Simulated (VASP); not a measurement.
# CaF2 in VASP: relaxation of the atoms with LDA

Aim: the relaxation of the atoms of CaF2 with LDA.

All numbers are computed with VASP 6.6.1; they aren't measurements. Logs are shortened: lines on timing, memory, paths and dates and some standing lists are left out, and cuts for length are marked.

### Step 1. Starting point

The cell holds a slab with vacuum, 15 atoms: a = 3.771 Å, b = 3.771 Å, c = 27.856 Å, α = 90.00°, β = 90.00°, γ = 120.00°.

The cell was built by a generator and needn't be a form met in nature.

### Step 2. Relaxation of the atoms, LDA

INCAR reads:

```
PREC = Accurate
ENCUT = 520
EDIFF = 1E-7
ISMEAR = 0
SIGMA = 0.03
LREAL = False
LASPH = True
NELM = 120
ALGO = Fast
ISIF = 2
LWAVE = False
LCHARG = False
LDIPOL = True
IDIPOL = 3
DIPOL = 0.5 0.5 0.500
IBRION = 2
NSW = 90
EDIFFG = -0.01
KPAR = 4
```

KPOINTS reads:

```
Automatic mesh
0
Gamma
  8 8 1
```

POSCAR reads:

```
CaF2
1.0
    3.7711419300      0.0000000000      0.0000000000
   -1.8855709700      3.2659046700      0.0000000000
    0.0000000000      0.0000000000     27.8560865500
F Ca
10 5
Direct
    0.0000000000      0.0000000000      0.2512915800
    0.3333330000      0.6666670000      0.3065593300
    0.6666670000      0.3333330000      0.3618306200
    0.0000000000      0.0000000000      0.4170983700
    0.3333330000      0.6666670000      0.4723661200
    0.6666670000      0.3333330000      0.5276338800
    0.0000000000      0.0000000000      0.5829016300
    0.3333330000      0.6666670000      0.6381729100
    0.6666670000      0.3333330000      0.6934406700
    0.0000000000      0.0000000000      0.7487084200
    0.6666670000      0.3333330000      0.2789254600
    0.3333330000      0.6666670000      0.3894644900
    0.0000000000      0.0000000000      0.5000000000
    0.6666670000      0.3333330000      0.6105390400
    0.3333330000      0.6666670000      0.7210745400
```

Potentials or basis: VASP PAW LDA potentials, release 64 (F, Ca_sv).

Command:

```console
$ cat potpaw_LDA.64/F/POTCAR potpaw_LDA.64/Ca_sv/POTCAR > POTCAR
$ mpirun -np 4 vasp_std > vasp.out
```

OUTCAR:

```text
PREC = Accurate
   ENCUT = 520
   EDIFF = 1E-7
   ISMEAR = 0
   LREAL = False
   LASPH = True
   NELM = 120
   ISIF = 2
   IBRION = 2
   NSW = 90
   EDIFFG = -0.01

 ion  position               nearest neighbor table
   1  0.000  0.000  0.251-  11 2.31  11 2.31  11 2.31
   2  0.333  0.667  0.307-  11 2.31  11 2.31  11 2.31  12 2.31
   3  0.667  0.333  0.362-  12 2.31  12 2.31  12 2.31  11 2.31
   4  0.000  0.000  0.417-  13 2.31  12 2.31  12 2.31  12 2.31
   5  0.333  0.667  0.472-  12 2.31  13 2.31  13 2.31  13 2.31
   6  0.667  0.333  0.528-  13 2.31  13 2.31  13 2.31  14 2.31
   7  0.000  0.000  0.583-  13 2.31  14 2.31  14 2.31  14 2.31
   8  0.333  0.667  0.638-  15 2.31  14 2.31  14 2.31  14 2.31
   9  0.667  0.333  0.693-  14 2.31  15 2.31  15 2.31  15 2.31
  10  0.000  0.000  0.749-  15 2.31  15 2.31  15 2.31
  11  0.667  0.333  0.279-   2 2.31   2 2.31   1 2.31   1 2.31   1 2.31   2 2.31   3 2.31
  12  0.333  0.667  0.389-   5 2.31   3 2.31   3 2.31   4 2.31   4 2.31   4 2.31   3 2.31   2 2.31

  13  0.000  0.000  0.500-   4 2.31   7 2.31   6 2.31   5 2.31   5 2.31   6 2.31   6 2.31   5 2.31

  14  0.667  0.333  0.611-   9 2.31   8 2.31   8 2.31   8 2.31   7 2.31   7 2.31   7 2.31   6 2.31

  15  0.333  0.667  0.721-   8 2.31   9 2.31   9 2.31  10 2.31  10 2.31  10 2.31   9 2.31

  LATTYP: Found a hexagonal cell.
 ALAT       =     3.7711419300
 C/A-ratio  =     7.3866449651

  Lattice vectors:

 A1 = (   3.7711419300,   0.0000000000,   0.0000000000)
 A2 = (  -1.8855709700,   3.2659046700,   0.0000000000)
 A3 = (   0.0000000000,   0.0000000000,  27.8560865500)

Analysis of symmetry for initial positions (statically):
=====================================================================
 Subroutine PRICEL returns:
 Original cell was already a primitive cell.

 Routine SETGRP: Setting up the symmetry group for a
 hexagonal supercell.

 Subroutine GETGRP returns: Found 12 space group operations
 (whereof 12 operations were pure point group operations)
 out of a pool of 24 trial point group operations.

The static configuration has the point symmetry D_3d.

Analysis of symmetry for dynamics (positions and initial velocities):
=====================================================================
 Subroutine PRICEL returns:
 Original cell was already a primitive cell.

 Routine SETGRP: Setting up the symmetry group for a
 hexagonal supercell.

 Subroutine GETGRP returns: Found 12 space group operations
 (whereof 12 operations were pure point group operations)
 out of a pool of 24 trial point group operations.

The dynamic configuration has the point symmetry D_3d.

 Subroutine INISYM returns: Found 12 space group operations
 (whereof 12 operations are pure point group operations),
 and found     1 'primitive' translations

----------------------------------------------------------------------------------------

                                     Primitive cell

  volume of cell :     343.0809

  direct lattice vectors                    reciprocal lattice vectors
     3.771141930  0.000000000  0.000000000     0.265171669  0.153096937  0.000000000
    -1.885570970  3.265904670  0.000000000     0.000000000  0.306193873  0.000000000
     0.000000000  0.000000000 27.856086550     0.000000000  0.000000000  0.035898797

  length of vectors
     3.771141930  3.771141896 27.856086550     0.306193870  0.306193873  0.035898797

  position of ions in fractional coordinates (direct lattice)
     0.000000000  0.000000000  0.251291580
     0.333333000  0.666667000  0.306559330
     0.666667000  0.333333000  0.361830620
     0.000000000  0.000000000  0.417098370
     0.333333000  0.666667000  0.472366120
     0.666667000  0.333333000  0.527633880
     0.000000000  0.000000000  0.582901630
     0.333333000  0.666667000  0.638172910
     0.666667000  0.333333000  0.693440670
     0.000000000  0.000000000  0.748708420
     0.666667000  0.333333000  0.278925460
     0.333333000  0.666667000  0.389464490
     0.000000000  0.000000000  0.500000000
     0.666667000  0.333333000  0.610539040
     0.333333000  0.666667000  0.721074540

  ion indices of the primitive-cell ions
   primitive index   ion index
                 1           1
                 2           2
                 3           3
                 4           4
                 5           5
                 6           6
                 7           7
                 8           8
                 9           9
                10          10
                11          11
                12          12
                13          13
                14          14
                15          15

----------------------------------------------------------------------------------------

 KPOINTS: Automatic mesh

Automatic generation of k-mesh.
 Grid dimensions read from file:
 generate k-points for:    8    8    1

 Generating k-lattice:

  Cartesian coordinates                     Fractional coordinates (reciprocal lattice)
     0.033146459  0.019137117  0.000000000     0.125000000  0.000000000  0.000000000
     0.000000000  0.038274234  0.000000000     0.000000000  0.125000000  0.000000000
     0.000000000  0.000000000  0.035898797     0.000000000  0.000000000  1.000000000

  Length of vectors
     0.038274234  0.038274234  0.035898797

  Shift w.r.t. Gamma in fractional coordinates (k-lattice)
     0.000000000  0.000000000  0.000000000

 Subroutine IBZKPT returns following result:
 ===========================================

 Found     10 irreducible k-points:

 Following reciprocal coordinates:
            Coordinates               Weight
  0.000000  0.000000  0.000000      1.000000
  0.125000 -0.000000  0.000000      6.000000
  0.250000 -0.000000  0.000000      6.000000
  0.375000 -0.000000  0.000000      6.000000
  0.500000 -0.000000  0.000000      3.000000
  0.125000  0.125000  0.000000      6.000000
  0.250000  0.125000  0.000000     12.000000
  0.375000  0.125000  0.000000     12.000000
  0.250000  0.250000  0.000000      6.000000
  0.375000  0.250000  0.000000      6.000000
   k-points           NKPTS =     10   k-points in BZ     NKDIM =     10   number of bands    NBANDS=     72
   number of dos      NEDOS =    301   number of ions     NIONS =     15
   total plane-waves  NPLWV = 164640
   dimension x,y,z NGX =    28 NGY =   28 NGZ =  210
   dimension x,y,z NGXF=    56 NGYF=   56 NGZF=  420
   ions per type =              10   5
   NGX,Y,Z   is equivalent  to a cutoff of  12.34, 12.34, 12.53 a.u.
   NGXF,Y,Z  is equivalent  to a cutoff of  24.69, 24.69, 25.07 a.u.
 SYSTEM =  unknown system
   PREC   = accura    normal or accurate (medium, high low for compatibility)
   ISTART =      0    job   : 0-new  1-cont  2-samecut
   ICHARG =      2    charge: 1-file 2-atom 10-const
   ISPIN  =      1    spin polarized calculation?
   LNONCOLLINEAR =      F non collinear calculations
   LSORBIT =      F    spin-orbit coupling
   LASPH  =      T    aspherical Exc in radial PAW
   ENCUT  =  520.0 eV  38.22 Ry    6.18 a.u.   7.01  7.01 51.79*2*pi/ulx,y,z
   NELM   =    120;   NELMIN=  2; NELMDL= -5     # of ELM steps
   EDIFF  = 0.1E-06   stopping-criterion for ELM
   LREAL  =      F    real-space projection
   EDIFFG = -.1E-01   stopping-criterion for IOM
   NSW    =     90    number of steps for IOM
   IBRION =      2    ionic relax: 0-MD 1-quasi-New 2-CG
   NFREE  =      1    steps in history (QN), initial steepest desc. (CG)
   ISIF   =      2    stress and relaxation
   ISYM   =      2    0-nonsym 1-usesym 2-fastsym
   POTIM  = 0.5000    time-step for ionic-motion
   TEBEG  =    0.0;   TEEND  =   0.0 temperature during run
   PSTRESS=    0.0 pullay stress
   NELECT =     120.0000    total number of electrons
   NUPDOWN=      -1.0000    fix difference up-down
   EMIN   =  10.00;   EMAX   =-10.00  energy-range for DOS
   EFERMI =   0.00;   METHOD = LEGACY
   ISMEAR =     0;   SIGMA  =   0.03  broadening in eV -4-tet -1-fermi 0-gaus
   EFERMI_NEDOS =   21; number of points for ismear=-14 and -15
   IALGO  =     68    algorithm
   IMIX   =      4    mixing-type and parameters
     AMIX     =   0.40;   BMIX     =  1.00
     AMIX_MAG =   1.60;   BMIX_MAG =  1.00
  volume/ion in A,a.u.               =      22.87       154.35
  Fermi-wavevector in a.u.,A,eV,Ry     =   1.153461  2.179726 18.102188  1.330473
  Thomas-Fermi vector in A             =   2.290105
   LORBIT       =      0    0 simple, 1 ext, 2 COOP (PROOUT), +10 PAW based schemes
   GGA     = CA    functional components
   LHFCALC =     F    Hartree Fock is set to
   AEXX    =    0.0000 exact exchange contribution
   IVDW    =     0    specifies the selected vdW correction
   LEPSILON=     F    determine dielectric tensor
   LRPA    =     F    only Hartree local field effects (RPA)
 conjugate gradient relaxation of ions
 non-spin polarized calculation
 RMM-DIIS sequential band-by-band and
 Gauss-broadening in eV      SIGMA  =   0.03
  energy-cutoff  :      520.00
  volume of cell :      343.08
 maximum number of plane-waves:      9273
 NGX is ok and might be reduce to    28
   NGX = 13   NGY = 13   NGZ =103

--------------------------------------- Ionic step        1  -------------------------------------------

 number of electron     120.0000018 magnetization

 Free energy of the ion-electron system (eV)
  ---------------------------------------------------
  ext. energy  EPLUGINS =         0.00000000
  ---------------------------------------------------
  free energy    TOTEN  =       -94.17919707 eV

  energy without entropy =      -94.17919707  energy(sigma->0) =      -94.17919707

------------------------ aborting loop because EDIFF is reached ----------------------------------------

  FORCE on cell =-STRESS in cart. coord.  units (eV):
  Direction    XX          YY          ZZ          XY          YZ          ZX
  --------------------------------------------------------------------------------------
  -------------------------------------------------------------------------------------
  Total       -2.4887117     -2.4887116     -0.2425161      0.0000000      0.0000000      0.0000000
  in kB      -11.6222091    -11.6222088     -1.1325431      0.0000000      0.0000000      0.0000000
  external PRESSURE =      -8.1256537 kB  Pullay stress =       0.0000000 kB
[... 128 lines left out ...]
  FREE ENERGIE OF THE ION-ELECTRON SYSTEM (eV)
  ---------------------------------------------------
  free  energy   TOTEN  =       -94.1810896094 eV

  energy  without entropy=      -94.1810896094  energy(sigma->0) =      -94.18108961

 vacuum level on the upper side and lower side of the slab       (xc-potential included)        -0.016         0.002

[... ionic steps 4 to 7 ...]

--------------------------------------- Ionic step        8  -------------------------------------------

 number of electron     120.0000018 magnetization

------------------------ aborting loop because EDIFF is reached ----------------------------------------
[... 93 lines left out ...]
--------------------------------------- Ionic step       10  -------------------------------------------

 number of electron     120.0000021 magnetization

 dipolmoment           0.000000      0.000000     -0.001284 electrons x Angstroem

 Free energy of the ion-electron system (eV)
  ---------------------------------------------------
  ext. energy  EPLUGINS =         0.00000000
  ---------------------------------------------------
  free energy    TOTEN  =       -94.18155290 eV

  energy without entropy =      -94.18155290  energy(sigma->0) =      -94.18155290

 E-fermi :  -4.1122     XC(G=0):  -6.3561

 val. band max:       -4.2645456289   @ k =   0.5000  -0.0000   0.0000
 cond. band min:       2.6722434680   @ k =   0.0000   0.0000   0.0000
 fundamental gap:      6.9367890969
 Fermi energy:        -4.1121574085

 k-point     1 :       0.0000    0.0000    0.0000
  band No.  band energies     occupation
      1     -39.5904      2.00000
      2     -39.5713      2.00000
      3     -39.4328      2.00000
      4     -39.4059      2.00000
      5     -39.3914      2.00000
      6     -24.2221      2.00000
[... 739 lines left out ...]
     71       5.5668      0.00000
     72       5.6823      0.00000

------------------------ aborting loop because EDIFF is reached ----------------------------------------

 vacuum level on the upper side and lower side of the slab       (xc-potential included)        -0.132        -0.113

  FORCE on cell =-STRESS in cart. coord.  units (eV):
  Direction    XX          YY          ZZ          XY          YZ          ZX
  --------------------------------------------------------------------------------------
  -------------------------------------------------------------------------------------
  Total       -2.6451687     -2.6451687     -0.2144069      0.0000000      0.0000000      0.0000000
  in kB      -12.3528589    -12.3528586     -1.0012739      0.0000000      0.0000000      0.0000000
  external PRESSURE =      -8.5689971 kB  Pullay stress =       0.0000000 kB
[... 30 lines left out ...]
  FREE ENERGIE OF THE ION-ELECTRON SYSTEM (eV)
  ---------------------------------------------------
  free  energy   TOTEN  =       -94.1815529006 eV

  energy  without entropy=      -94.1815529006  energy(sigma->0) =      -94.18155290

 reached required accuracy - stopping structural energy minimisation

 vacuum level on the upper side and lower side of the slab         4.025         4.044
```

Wall time 13 min (4 MPI ranks of Intel Xeon Platinum 8488C (Sapphire Rapids), shared host); peak memory 0.43 GiB.

What came out:

```yaml
Free_energy: -94.1816 eV
Energy_gained_by_relaxing: 0.2 meV/atom
Ionic_steps: 10
Largest_force_after_relaxing: 0.009 eV/Å
Band_gap_on_the_k_mesh: 6.94 eV, indirect (least direct gap 7.14 eV)
```

Forces in eV/Å, atoms in the order of the input:
```
F    0.000  0.000 -0.009
F    0.000  0.000 -0.003
F    0.000  0.000 -0.009
F    0.000  0.000  0.005
F    0.000  0.000 -0.005
F    0.000  0.000  0.005
F    0.000  0.000 -0.005
F    0.000  0.000  0.009
F    0.000  0.000  0.003
F    0.000  0.000  0.009
Ca   0.000  0.000 -0.004
Ca   0.000  0.000  0.005
Ca   0.000  0.000  0.000
Ca   0.000  0.000 -0.005
Ca   0.000  0.000  0.004
```

The path:
```tsv
step	energy change (eV)	largest force (eV/Å)	pressure (GPa)
1	0.0000	0.0845	-0.81
2	-0.0012	0.0539	-0.82
3	-0.0019	0.0435	-0.82
4	-0.0021	0.0110	-0.83
5	-0.0021	0.0131	-0.83
6	-0.0022	0.0103	-0.83
7	-0.0022	0.0249	-0.84
8	-0.0022	0.0217	-0.84
9	-0.0023	0.0130	-0.85
10	-0.0024	0.0094	-0.86
```

Final structure:
```
F Ca
1.0
     3.77114    0.00000    0.00000
    -1.88557    3.26590    0.00000
     0.00000    0.00000   27.85609
F Ca
10 5
Direct
  0.00000 0.00000 0.25096
  0.33333 0.66667 0.30674
  0.66667 0.33333 0.36126
  0.00000 0.00000 0.41690
  0.33333 0.66667 0.47231
  0.66667 0.33333 0.52769
  0.00000 0.00000 0.58310
  0.33333 0.66667 0.63874
  0.66667 0.33333 0.69326
  0.00000 0.00000 0.74904
  0.66667 0.33333 0.27885
  0.33333 0.66667 0.38919
  0.00000 0.00000 0.50000
  0.66667 0.33333 0.61081
  0.33333 0.66667 0.72115
```

Levels at points of the mesh, in eV from the valence-band top:
| k point | band 58 | band 59 | band 60 | band 61 | band 62 | band 63 |
| --- | --- | --- | --- | --- | --- | --- |
| (0.00, 0.00, 0.00) | -0.22 | -0.20 | -0.20 | 6.94 | 7.00 | 7.69 |
| (0.50, 0.00, 0.00) | -0.20 | -0.03 | 0.00 | 8.05 | 8.24 | 8.46 |
